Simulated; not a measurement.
# SrTl (110): what the settings of a slab run do, part 2 of 2

Aim: change the settings of a slab run of SrTl (110), some on purpose to poor values, and see what happens to convergence, surface energy and work function.

DFT PBEsol, scalar-relativistic, plane waves, PAW.

## (9) Setting: vacuum of 22 Å

Contents of input.yaml:

```yaml
crystal:
  lattice:
    - [4.0214326566, 0.0, 0.0]
    - [0.0, 5.6871646031, 0.0]
    - [0.0, 0.0, 30.5307469047]
  atoms:
    - { symbol: Sr, position: [0.0, 0.5, 0.3602925285] }
    - { symbol: Tl, position: [0.5, 0.0, 0.3602925285] }
    - { symbol: Sr, position: [0.0, 0.0, 0.4534308428] }
    - { symbol: Tl, position: [0.5, 0.5, 0.4534308428] }
    - { symbol: Sr, position: [0.0, 0.5, 0.5465691572] }
    - { symbol: Tl, position: [0.5, 0.0, 0.5465691572] }
    - { symbol: Sr, position: [0.0, 0.0, 0.6397074715] }
    - { symbol: Tl, position: [0.5, 0.5, 0.6397074715] }
basis:
  ecutwfc: 420
kpoints:
  mp_grid: { grid: [9, 6, 1] }
hamiltonian:
  xc: pbesol
scf:
  occupations: { method: gaussian, width: 0.1 }
output:
  forces: true
  stress: true
  eigenvalues: true
  write_density: true
  write_potential: true
  elf: true
  volumetric_format: npy
efield:
  axis: 3
  dipole_correction: true
  ramp_width: 0.04
```

On the command line:

```bash
$ dft run input.yaml --threads 2 --pin off --max-ram 5632MiB --backend cpu --events-out ev --progress --plain --runs-dir out
```

The program printed (excerpt; [...] marks lines left out):

```text
Warning: RAYON_NUM_THREADS=2 ignored (pool sized by the plan → 2); use --threads N
[...]
Pseudopotentials: kind: paw
Pseudopotential: Sr, paw, valence charge 10, recommended cutoff 420 eV (normal), Sr.paw
Pseudopotential: Tl, paw, valence charge 13, recommended cutoff 420 eV (normal), Tl.paw
Functional definition: PBEsol
[...]
Crystal: 8 atoms, lattice volume = 698.255 Å³
Basis set: ecut = 420 eV, 13709 PW (Γ), exchange–correlation on 54×80×432 points (8 copies of the dense FFT grid, shifted against one another)
Bands: 56, of which v1, the nominal top of the filled ones, is band 46 counted from 1 (45 counted from 0)
Symmetry: 4 space group operations
k-points: 20 of 54
[...]
SCF iter   1: F=—  HF=-59153.684422 eV  |F-HF|=—  |Δ(HF+E_count)|=         —  Δρ=1.73e-3  dr2=1.93e-1  ethr=1.77e-3  p=0.000 e·Å  D=1.14e-13 V/Å  ΔV_dip=-0.00 eV  dr2_dipole=1.76e-9  V_vac-E_F(+/−)=3.17/3.17 eV  ⟨swp⟩=14.3  Hψ=6776  notcnv=0  defer=1
[...]
WARN: The output density's exchange-correlation potential varies sharply where the density is thin. Do not read a vacuum level from v_tot or v_xc, or from such a field of the output density. On a cell that repeats whose density bears no net charge and no dipole along the vacuum's axis use [...]
SCF converged after 8 iterations
Free energy (F): -59153.677530 eV
[...]
E sigma→0 (E₀):  -59153.660644 eV
Entropy (-TS):   -0.033771 eV (-4.221 meV/atom)
Fermi energy:    1.402333 eV
Dipole field:    D = 0.000002 V/Å  (p = 0.000006 e·Å, saw-weighted, corrected)
Work function:   Φ+ = 3.2166 eV   Φ− = 3.2166 eV
Levels:          The Fermi level and band energies are counted from a zero that moves with the ramp; work functions are not
[...]
--- Forces (eV/Å), atoms counted from 1 ---
  atom   1  Sr     0.00000000    -0.00000000    -0.03810083
  atom   2  Tl     0.00000000     0.00000000     0.15667298
  atom   3  Sr     0.00000000     0.00000000     0.05199008
  atom   4  Tl     0.00000000    -0.00000000    -0.23480940
  atom   5  Sr     0.00000000    -0.00000000    -0.05199052
  atom   6  Tl     0.00000000     0.00000000     0.23480892
  atom   7  Sr     0.00000000     0.00000000     0.03810093
  atom   8  Tl     0.00000000    -0.00000000    -0.15667295
[...]
--- Stress (GPa, compression-positive) ---
       -0.010292      -0.000000       0.000000
       -0.000000      -0.558282      -0.000000
        0.000000      -0.000000      -0.113001
  P = ⅓ Tr σ = -0.2272 GPa (-2.272 kbar)
--- Band table (eV; the first three rows and the last of 20) ---
[...]
```

It took 25 s on 2 threads of Intel Xeon 6975P-C (Granite Rapids), shared host; peak memory 1.2 GiB.

Read from this run: work function 3.22 eV.

## (10) Changed: occupations methfessel-paxton 0.2 eV

Contents of input.yaml:

```yaml
crystal:
  lattice:
    - [4.0214326566, 0.0, 0.0]
    - [0.0, 5.6871646031, 0.0]
    - [0.0, 0.0, 23.5307469047]
  atoms:
    - { symbol: Sr, position: [0.0, 0.5, 0.3187319141] }
    - { symbol: Tl, position: [0.5, 0.0, 0.3187319141] }
    - { symbol: Sr, position: [0.0, 0.0, 0.4395773047] }
    - { symbol: Tl, position: [0.5, 0.5, 0.4395773047] }
    - { symbol: Sr, position: [0.0, 0.5, 0.5604226953] }
    - { symbol: Tl, position: [0.5, 0.0, 0.5604226953] }
    - { symbol: Sr, position: [0.0, 0.0, 0.6812680859] }
    - { symbol: Tl, position: [0.5, 0.5, 0.6812680859] }
basis:
  ecutwfc: 420
kpoints:
  mp_grid: { grid: [9, 6, 1] }
hamiltonian:
  xc: pbesol
scf:
  occupations: { method: methfessel_paxton, width: 0.2 }
output:
  forces: true
  stress: true
  eigenvalues: true
efield:
  axis: 3
  dipole_correction: true
  ramp_width: 0.04
```

On the command line:

```bash
$ dft run input.yaml --threads 2 --pin off --max-ram 5632MiB --backend cpu --events-out ev --progress --plain --runs-dir out
```

The program printed (excerpt; [...] marks lines left out):

```text
Warning: RAYON_NUM_THREADS=2 ignored (pool sized by the plan → 2); use --threads N
[...]
[... 4 set-up lines as earlier in the session ...]
[...]
Crystal: 8 atoms, lattice volume = 538.161 Å³
Basis set: ecut = 420 eV, 10549 PW (Γ), exchange–correlation on 54×80×320 points (8 copies of the dense FFT grid, shifted against one another)
Bands: 56, of which v1, the nominal top of the filled ones, is band 46 counted from 1 (45 counted from 0)
[... 1 set-up line as earlier in the session ...]
k-points: 20 of 54
[...]
SCF iter   1: F=—  HF=-59153.671540 eV  |F-HF|=—  |Δ(HF+E_count)|=         —  Δρ=1.98e-3  dr2=1.88e-1  ethr=1.77e-3  p=0.000 e·Å  D=5.41e-14 V/Å  ΔV_dip=-0.00 eV  dr2_dipole=1.01e-8  V_vac-E_F(+/−)=3.16/3.16 eV  ⟨swp⟩=11.8  Hψ=6227  notcnv=0
[...]
Fermi energy:    2.777386 eV
Dipole field:    D = 0.000001 V/Å  (p = 0.000002 e·Å, saw-weighted, corrected)
Work function:   Φ+ = 3.2179 eV   Φ− = 3.2179 eV
Levels:          The Fermi level and band energies are counted from a zero that moves with the ramp; work functions are not
[...]
--- Forces (eV/Å), atoms counted from 1 ---
  atom   1  Sr     0.00000000     0.00000000    -0.03133379
  atom   2  Tl     0.00000000     0.00000000     0.16583512
  atom   3  Sr     0.00000000     0.00000000     0.05078521
  atom   4  Tl     0.00000000     0.00000000    -0.24286993
  atom   5  Sr     0.00000000     0.00000000    -0.05078518
  atom   6  Tl     0.00000000     0.00000000     0.24286994
  atom   7  Sr     0.00000000     0.00000000     0.03133361
  atom   8  Tl     0.00000000     0.00000000    -0.16583562
[...]
--- Stress (GPa, compression-positive) ---
        0.010491       0.000000       0.000000
        0.000000      -0.720447       0.000000
        0.000000       0.000000      -0.179317
  P = ⅓ Tr σ = -0.2964 GPa (-2.964 kbar)
--- Band table (eV; the first three rows and the last of 20) ---
[...]
```

Wall time 14 s (2 threads of Intel Xeon 6975P-C (Granite Rapids), shared host); peak memory 0.91 GiB.

From the log: work function 3.22 eV.

## (11) Setting: field of -0.3 V/Å along c

Changes to input.yaml since step 10:

```diff
@@ -21,3 +21,4 @@
 scf:
-  occupations: { method: methfessel_paxton, width: 0.2 }
+  occupations: { method: gaussian, width: 0.1 }
+  max_iter: 69
 output:
@@ -30 +31,2 @@
   ramp_width: 0.04
+  amplitude: -0.3
```

On the command line:

```bash
$ dft run input.yaml --threads 2 --pin off --max-ram 5632MiB --backend cpu --events-out ev --progress --plain --runs-dir out
```

The program printed (excerpt; [...] marks lines left out):

```text
Warning: RAYON_NUM_THREADS=2 ignored (pool sized by the plan → 2); use --threads N
[...]
[... 4 set-up lines as earlier in the session ...]
[...]
Crystal: 8 atoms, lattice volume = 538.161 Å³
Basis set: ecut = 420 eV, 10549 PW (Γ), exchange–correlation on 54×80×320 points (8 copies of the dense FFT grid, shifted against one another)
Bands: 56, of which v1, the nominal top of the filled ones, is band 46 counted from 1 (45 counted from 0)
[... 1 set-up line as earlier in the session ...]
k-points: 20 of 54
[...]
SCF iter   1: F=—  HF=-59155.053142 eV  |F-HF|=—  |Δ(HF+E_count)|=         —  Δρ=1.39e-2  dr2=1.06e1  ethr=3.10e-3  p=-0.458 e·Å  D=-1.54e-1 V/Å  ΔV_dip=3.62 eV  dr2_dipole=2.20e-3  V_vac-E_F(+/−)=3.99/6.97 eV  ⟨swp⟩=14.3  Hψ=6862  notcnv=0
[...]
Work function:   not extracted (applied field tilts the vacuum); planar V_es + V_field profile in the machine report
Levels:          The Fermi level and band energies are counted from a zero that moves with the ramp; work functions are not
[...]
--- Forces (eV/Å), atoms counted from 1 ---
  atom   1  Sr     0.00000000     0.00000000    -0.06545910
  atom   2  Tl     0.00000000     0.00000000     0.17770212
  atom   3  Sr     0.00000000     0.00000000     0.05575440
  atom   4  Tl     0.00000000     0.00000000    -0.23647298
  atom   5  Sr     0.00000000     0.00000000    -0.04992215
  atom   6  Tl     0.00000000     0.00000000     0.23036924
  atom   7  Sr     0.00000000     0.00000000     0.02228213
  atom   8  Tl     0.00000000     0.00000000    -0.13426707
[...]
--- Stress (GPa, compression-positive) ---
        0.006860       0.000000       0.000000
        0.000000      -0.697910       0.000000
        0.000000       0.000000      -0.131763
  P = ⅓ Tr σ = -0.2743 GPa (-2.743 kbar)
--- Band table (eV; the first three rows and the last of 20) ---
[...]
```

It took 19 s on 2 threads of Intel Xeon 6975P-C (Granite Rapids), shared host; peak memory 0.95 GiB.

## (12) Changed: cutoff 300 eV

Changes to input.yaml since step 11:

```diff
@@ -15,3 +15,3 @@
 basis:
-  ecutwfc: 420
+  ecutwfc: 300
 kpoints:
@@ -22,3 +22,2 @@
   occupations: { method: gaussian, width: 0.1 }
-  max_iter: 69
 output:
@@ -31,2 +30 @@
   ramp_width: 0.04
-  amplitude: -0.3
```

On the command line:

```bash
$ dft run input.yaml --threads 2 --pin off --max-ram 5632MiB --backend cpu --events-out ev --progress --plain --runs-dir out
```

The program printed (excerpt; [...] marks lines left out):

```text
[...]
SCF converged after 8 iterations
Free energy (F): -59153.441847 eV
[...]
E sigma→0 (E₀):  -59153.424961 eV
Entropy (-TS):   -0.033772 eV (-4.222 meV/atom)
Fermi energy:    2.777010 eV
Dipole field:    D = -0.000001 V/Å  (p = -0.000004 e·Å, saw-weighted, corrected)
Work function:   Φ+ = 3.2172 eV   Φ− = 3.2173 eV
Levels:          The Fermi level and band energies are counted from a zero that moves with the ramp; work functions are not
[...]
--- Forces (eV/Å), atoms counted from 1 ---
  atom   1  Sr     0.00000000     0.00000000    -0.03821871
  atom   2  Tl     0.00000000     0.00000000     0.15595952
  atom   3  Sr     0.00000000     0.00000000     0.05232088
  atom   4  Tl     0.00000000     0.00000000    -0.23509077
  atom   5  Sr     0.00000000     0.00000000    -0.05232126
  atom   6  Tl     0.00000000     0.00000000     0.23509027
  atom   7  Sr     0.00000000     0.00000000     0.03821963
  atom   8  Tl     0.00000000     0.00000000    -0.15595884
[...]
--- Stress (GPa, compression-positive) ---
       -0.010820       0.000000       0.000000
        0.000000      -0.723534       0.000000
        0.000000       0.000000      -0.148640
  P = ⅓ Tr σ = -0.2943 GPa (-2.943 kbar)
--- Band table (eV; the first three rows and the last of 20) ---
[...]
```

Wall time 7.9 s (2 threads of Intel Xeon 6975P-C (Granite Rapids), shared host); peak memory 0.7 GiB.

From the log: work function 3.22 eV.

## (13) Try: functional LDA

Changes to input.yaml since step 12:

```diff
@@ -15,3 +15,3 @@
 basis:
-  ecutwfc: 300
+  ecutwfc: 420
 kpoints:
@@ -19,3 +19,3 @@
 hamiltonian:
-  xc: pbesol
+  xc: lda
 scf:
@@ -26,2 +26,6 @@
   eigenvalues: true
+  write_density: true
+  write_potential: true
+  elf: true
+  volumetric_format: npy
 efield:
```

On the command line:

```bash
$ dft run input.yaml --threads 2 --pin off --max-ram 5632MiB --backend cpu --events-out ev --progress --plain --runs-dir out
```

The program printed (excerpt; [...] marks lines left out):

```text
[...]
WARN: The output density's exchange-correlation potential varies sharply where the density is thin. Do not read a vacuum level from v_tot or v_xc, or from such a field of the output density. On a cell that repeats whose density bears no net charge and no dipole along the vacuum's axis use [...]
SCF converged after 8 iterations
Free energy (F): -58365.934149 eV
[...]
E sigma→0 (E₀):  -58365.916500 eV
Entropy (-TS):   -0.035298 eV (-4.412 meV/atom)
Fermi energy:    2.593610 eV
Dipole field:    D = -0.000000 V/Å  (p = -0.000001 e·Å, saw-weighted, corrected)
Work function:   Φ+ = 3.4097 eV   Φ− = 3.4097 eV
Levels:          The Fermi level and band energies are counted from a zero that moves with the ramp; work functions are not
[...]
--- Forces (eV/Å), atoms counted from 1 ---
  atom   1  Sr     0.00000000     0.00000000     0.07426001
  atom   2  Tl     0.00000000     0.00000000     0.27477760
  atom   3  Sr     0.00000000     0.00000000     0.04824661
  atom   4  Tl     0.00000000     0.00000000    -0.23421361
  atom   5  Sr     0.00000000     0.00000000    -0.04824638
  atom   6  Tl     0.00000000     0.00000000     0.23421360
  atom   7  Sr     0.00000000     0.00000000    -0.07426023
  atom   8  Tl     0.00000000     0.00000000    -0.27477783
[...]
--- Stress (GPa, compression-positive) ---
       -0.759317       0.000000       0.000000
        0.000000      -1.492348       0.000000
        0.000000       0.000000      -0.729493
  P = ⅓ Tr σ = -0.9937 GPa (-9.937 kbar)
--- Band table (eV; the first three rows and the last of 20) ---
[...]
```

Wall time 18 s (2 threads of Intel Xeon 6975P-C (Granite Rapids), shared host); peak memory 0.92 GiB.

Read from this run: work function 3.41 eV.

## (14) Try: cutoff 360 eV

Changes to input.yaml since step 13:

```diff
@@ -15,3 +15,3 @@
 basis:
-  ecutwfc: 420
+  ecutwfc: 360
 kpoints:
@@ -19,3 +19,3 @@
 hamiltonian:
-  xc: lda
+  xc: pbesol
 scf:
@@ -26,6 +26,2 @@
   eigenvalues: true
-  write_density: true
-  write_potential: true
-  elf: true
-  volumetric_format: npy
 efield:
```

On the command line:

```bash
$ dft run input.yaml --threads 2 --pin off --max-ram 5632MiB --backend cpu --events-out ev --progress --plain --runs-dir out
```

The program printed (excerpt; [...] marks lines left out):

```text
Warning: basis.ecutwfc = 360 eV is below the records' recommended 420 eV, and the density's cutoff is lower with it unless basis.ecutrho_ratio is high enough to keep the records' density cutoff: compare with a run at a higher cutoff
Warning: RAYON_NUM_THREADS=2 ignored (pool sized by the plan → 2); use --threads N
[...]
[... 4 set-up lines as earlier in the session ...]
[...]
Crystal: 8 atoms, lattice volume = 538.161 Å³
Basis set: ecut = 360 eV, 8341 PW (Γ), exchange–correlation on 50×72×300 points (8 copies of the dense FFT grid, shifted against one another)
Bands: 56, of which v1, the nominal top of the filled ones, is band 46 counted from 1 (45 counted from 0)
[... 1 set-up line as earlier in the session ...]
k-points: 20 of 54
[...]
SCF converged after 8 iterations
Free energy (F): -59153.672444 eV
[...]
E sigma→0 (E₀):  -59153.655566 eV
Entropy (-TS):   -0.033757 eV (-4.220 meV/atom)
Fermi energy:    2.776434 eV
Dipole field:    D = -0.000003 V/Å  (p = -0.000010 e·Å, saw-weighted, corrected)
Work function:   Φ+ = 3.2168 eV   Φ− = 3.2167 eV
Levels:          The Fermi level and band energies are counted from a zero that moves with the ramp; work functions are not
[...]
--- Forces (eV/Å), atoms counted from 1 ---
  atom   1  Sr     0.00000000     0.00000000    -0.03817956
  atom   2  Tl     0.00000000     0.00000000     0.15662301
  atom   3  Sr     0.00000000     0.00000000     0.05198815
  atom   4  Tl     0.00000000     0.00000000    -0.23481759
  atom   5  Sr     0.00000000     0.00000000    -0.05198729
  atom   6  Tl     0.00000000     0.00000000     0.23481855
  atom   7  Sr     0.00000000     0.00000000     0.03817920
  atom   8  Tl     0.00000000     0.00000000    -0.15662294
[...]
--- Stress (GPa, compression-positive) ---
       -0.012953       0.000000       0.000000
        0.000000      -0.724246       0.000000
        0.000000       0.000000      -0.146348
  P = ⅓ Tr σ = -0.2945 GPa (-2.945 kbar)
--- Band table (eV; the first three rows and the last of 20) ---
[...]
```

Wall time 11 s (2 threads of Intel Xeon 6975P-C (Granite Rapids), shared host); peak memory 0.82 GiB.

This gives work function 3.22 eV.

## (15) What each setting did

This closing draws on all 2 parts.

| change | outcome | SCF cycles | time | ΔE (meV/atom) | Δγ (J/m²) | Δφ, top face (eV) | largest force (eV/Å) |
| --- | --- | --- | --- | --- | --- | --- | --- |
| base run | converged | 8 | 19 s | 0 | 0 | 0 | 0.235 |
| the slab 1 repeat of the bulk cell thinner | converged | 7 | 12 s | +68.5 | -0.004 | +0.10 | 0.083 |
| the slab 2 repeats of the bulk cell thicker | converged | 9 | 31 s | -69.7 | +0.002 | +0.01 | 0.191 |
| the slab 2 repeats of the bulk cell thinner | converged | 7 | 4.5 s | +208.7 | -0.003 | -0.09 | 0.290 |
| vacuum of 22 Å | converged | 8 | 25 s | 0.0 | 0.000 | 0.00 | 0.235 |
| occupations methfessel-paxton 0.2 eV | converged | 8 | 14 s | -0.1 | 0.000 | 0.00 | 0.243 |
| field of -0.3 V/Å along c | converged | 9 | 19 s | -9.4 |  |  | 0.236 |
| cutoff 300 eV | converged with warnings | 8 | 7.9 s | +29.5 |  | 0.00 | 0.235 |
| functional LDA | converged | 8 | 18 s |  |  | +0.19 | 0.275 |
| cutoff 360 eV | converged with warnings | 8 | 11 s | +0.6 |  | 0.00 | 0.235 |

**Reading.** Changes count from the base run, and γ keeps the base's bulk energy; total energies of different functionals are not compared. The surface energy moves most with the slab 1 repeat of the bulk cell thinner (-0.004 J/m²). The work function is most disturbed by functional LDA (+0.19 eV). A run that converges on a poor setting still gives a wrong number; convergence of the SCF says nothing on that.
